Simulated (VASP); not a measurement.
Write the native input for VASP 6.6.1 that does the following.

| Quantity | Value |
| --- | --- |
| Task | single point |
| Functional | PBE |
| Potentials or basis | VASP PAW PBE potentials, release 64 (Cr_pv, I) |
| Cutoff | 520 eV |
| k mesh | 5 × 5 × 5 |
| Occupations | gaussian, width 0.05 eV |
| Spin | collinear spin, zero start |
| Starting moments | [0.0, 0.0, 0.0] μB |
| Hubbard terms | Cr d U = 7 eV |
| Further INCAR settings | ALGO = Normal; EDIFF = 1e-07; NBANDS = 24 |

The structure of CrI2 lies in POSCAR:

```
CrI2
1.0
    0.0000000000      3.5951417000      3.5951417000
    3.5951417000      0.0000000000      3.5951417000
    3.5951417000      3.5951417000      0.0000000000
Cr I
1 2
Direct
    0.0000000000      0.0000000000      0.0000000000
    0.2500000000      0.2500000000      0.2500000000
    0.7500000000      0.7500000000      0.7500000000
```

Measurements of this composition are mostly on another form, of space group No. 36.

The input as run:

INCAR

```
SYSTEM = CrI2
ALGO = Normal ; EDIFF = 1E-7
ENCUT = 520 ; GGA = PE
ISIF = 2 ; ISMEAR = 0
ISPIN = 2 ; LASPH = .TRUE.
LCHARG = .TRUE. ; LDAU = .TRUE.
LDAUJ = 0 0 ; LDAUL = 2 -1
LDAUPRINT = 1 ; LDAUTYPE = 2
LDAUU = 7 0 ; LELF = .TRUE.
LMAXMIX = 4 ; LORBIT = 11
LREAL = .FALSE. ; LVHAR = .TRUE.
LWAVE = .FALSE. ; MAGMOM = 0 0 0
NBANDS = 24 ; NELM = 100
PREC = Accurate ; SIGMA = 0.05
```

KPOINTS

```
k-points
0
G
  5 5 5
  0 0 0
```

Potentials or basis: VASP PAW PBE potentials, release 64 (Cr_pv, I).

The run is started by

```console
$ cat potpaw_PBE.64/Cr_pv/POTCAR potpaw_PBE.64/I/POTCAR > POTCAR
$ mpirun -np 1 vasp_std > vasp.out
```

It gave:

```yaml
Pressure: 1.7 GPa
Band_gap_on_the_k_mesh: 1.91 eV, indirect (least direct gap 2.31 eV)
Net_moment: 0.00 μB per cell
Valence_electrons_inside_the_program's_atomic_spheres: Cr 10.27; I 4.33
```

Caveat: spin-orbit coupling is left out, which moves the levels of the heavy elements; an odd mesh through Γ misses points on the zone boundary, where band edges often lie.

It took 100 s on 1 thread of Intel(R) Xeon(R) Platinum 8259CL CPU @ 2.50GHz (Skylake/Cascade Lake), with other jobs on the host, peak memory 0.29 GiB.
